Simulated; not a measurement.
**Two runs on MgH2**

The structure comes from a relaxation in the same program, started in the fluorite type, and has space group Fm-3m. Whether it is a known phase or the ground state wasn't checked.

First run: DFT, PBE, all-electron PAW with datasets made for the crystal, scalar-relativistic.

Command: `dft run input.yaml --threads 1 --pin off --max-ram 4096MiB --backend cpu --events-out ev --progress --plain --runs-dir out` The run took 4.8 s on 1 thread of Intel(R) Xeon(R) 6975P-C (Granite Rapids) (shared host), peak memory 0.41 GiB.

```yaml
crystal:
  lattice:
    - [0.0, 2.378705198, 2.378705198]
    - [2.378705198, 0.0, 2.378705198]
    - [2.378705198, 2.378705198, 0.0]
  atoms:
    - { symbol: Mg, position: [0.0, 0.0, 0.0] }
    - { symbol: H, position: [0.25, 0.25, 0.25] }
    - { symbol: H, position: [0.75, 0.75, 0.75] }
kpoints:
  mp_grid: { grid: [14, 14, 14] }
  band_path:
    path:
      - [0.0, 0.0, 0.0]
      - [0.5, 0.0, 0.5]
      - [0.625, 0.25, 0.625]
      - [0.375, 0.375, 0.75]
      - [0.0, 0.0, 0.0]
      - [0.5, 0.5, 0.5]
      - [0.5, 0.25, 0.75]
      - [0.5, 0.0, 0.5]
    npoints: 8
scf:
  occupations: { method: fermi_dirac, width: 0.05 }
hamiltonian:
  xc: pbe
  pseudopotentials: { kind: all_electron, datasets: crystal }
output:
  forces: true
  stress: true
  eigenvalues: true
  efg: { contact_densities: true }
```

Result: converged; pressure -0.01 GPa; no gap on the k mesh; 6 SCF iterations.

The input is then changed:

```diff
@@ -9,5 +9,5 @@
     - { symbol: H, position: [0.75, 0.75, 0.75] }
 kpoints:
-  mp_grid: { grid: [14, 14, 14] }
+  mp_grid: { grid: [5, 5, 5] }
   band_path:
     path:
```

Predict the outcome of the changed run.

It converged; energy at zero smearing +2.3 meV/atom from the first run; pressure 0.19 GPa; no gap on the k mesh; 6 SCF iterations.

The results part of its log:

```
SCF 1 converged in 6 iterations: F = -5483.344769 eV  dr2 = 1.35e-8
  Residual-converged pass: ⟨swp⟩=2.5  Hψ=85  notcnv=0  max |occ|·‖R‖ = 4.4e-6 eV (tolerance 6.5e-6 eV)  dr2=1.34e-8  dr2_onsite=5.09e-8  max |Δocc| = 4.7e-14
  greatest PAW one-centre occupation: 0.546 electrons in one spin orbital (limit 2), on the H atom at site 2 (counted from 0), in its partial waves of l = 0
NSCF: frozen V_eff on 57 k-points
SCF converged after 6 iterations
Free energy (F): -5483.344769 eV
Harris-Foulkes:  -5483.344769 eV  (|F-HF|=5.51e-9)
Internal energy: -5483.342015 eV  (E = F + TS)
E sigma→0 (E₀):  -5483.343392 eV
Entropy (-TS):   -0.002754 eV (-0.918 meV/atom)
Past the cutoff: the bands carry plane waves up to 1.75 times it, of which those up to 1.5 times it add -0.000130 eV an atom, each by itself; the spheres take 0.000125 eV an atom off the energy for waves past 1.75 times it
By the cutoff:   a pressure is off by up to 0.007 GPa (1.2 times the spheres' own share and the shells' term, over an atom's volume, and 0.004 GPa: a bound that held against runs at twice the plane waves)
Past the cutoffs: a stress includes 0.0010 GPa for waves and charges beyond them, in addition to the slope of what the spheres take
In the spheres:  the bands' charges fall short by 9.2e-7 e at most (sound up to 1e-3), those of shells solved beside the bands by 2.7e-7 e (sound up to 5e-4)
Fermi energy:    5.561279 eV
--- Per-component energies (eV) ---
  The terms above E_closure are by the made datasets' own strengths, without shells solved beside the bands.
--- Forces (eV/Å), atoms counted from 1 ---
  atom   1  Mg    -0.00000000     0.00000000     0.00000000
  atom   2  H      0.00000000     0.00000000     0.00000000
  atom   3  H      0.00000000     0.00000000     0.00000000
  max |Σ_I F_I| component: 1.99e-19 eV/Å
--- Stress (GPa, compression-positive) ---
        0.190811       0.000000       0.000000
        0.000000       0.190811       0.000000
       -0.000000      -0.000000       0.190811
  P = ⅓ Tr σ = 0.1908 GPa (1.908 kbar)
  It holds what live shells' own plane waves past their cutoff add
--- PAW observables at the nuclei: V_zz in 10²¹ V/m², potentials from the cell's mean, atoms counted from 1 ---
  atom   1  Mg V_zz =    +0.000000   η = 0.0000   by run symmetry: forbidden
            electrostatic potential = -1097.981584 V   contact ρ = 7800.360411 e/Å³
  atom   2  H  V_zz =    -0.000000   η = 0.0000   by run symmetry: forbidden
            electrostatic potential = -40.257117 V   contact ρ = 2.985273 e/Å³
  atom   3  H  V_zz =    -0.000000   η = 0.0000   by run symmetry: forbidden
            electrostatic potential = -40.257117 V   contact ρ = 2.985273 e/Å³
--- Band table (eV; the first three rows and the last of 10) ---
  k-point 0: bands = ["-4.4410", "6.4512", "14.8516", "14.8516"]
  k-point 1: bands = ["-3.7115", "4.8905", "12.8775", "14.2110"]
  k-point 2: bands = ["-1.6125", "1.5451", "12.1443", "13.4027"]
  k-point 9: bands = ["-0.1154", "1.7920", "7.3085", "7.8470"]
```
